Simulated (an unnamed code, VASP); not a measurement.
**One calculation of Ni, two programs**

```
Ni
1.0
     4.08513    0.00000    0.00000
    -2.04257    3.53783    0.00000
     0.00000    0.00000    2.45894
Ni
3
Direct
  0.00000 0.00000 0.00000
  0.33333 0.66667 0.50000
  0.66667 0.33333 0.50000
```

Alike in both runs: task single point; functional RPBE; k mesh 10 × 10 × 15; occupations fermi-dirac, width 0.1 eV; no spin polarisation.

|  | VASP | unnamed code |
| --- | --- | --- |
| version | VASP 6.6.1 | unnamed code |
| potentials or method | VASP PAW PBE potentials, release 64 (Ni) | plane waves (420 eV) with PAW, scalar-relativistic |
| plane-wave cutoff (eV) | 520 | 420 |
| valence electrons in the cell | 30 | 54 |

VASP gave:

- pressure (GPa): -5.9
- largest component of the traceless stress (GPa): 0.04

**Question.** What did the unnamed code give for the same quantities?

**Answer.** Pressure (GPa): -6.2; largest component of the traceless stress (GPa): 0.11.

The two sets of potentials don't hold the same shells in valence.

Caveats: the PAW data sets were made with another functional, which shifts forces and pressure a little (VASP); the run has no spin polarisation. Spin polarisation is off, so any magnetic state and its effect on volume and gap are missing.
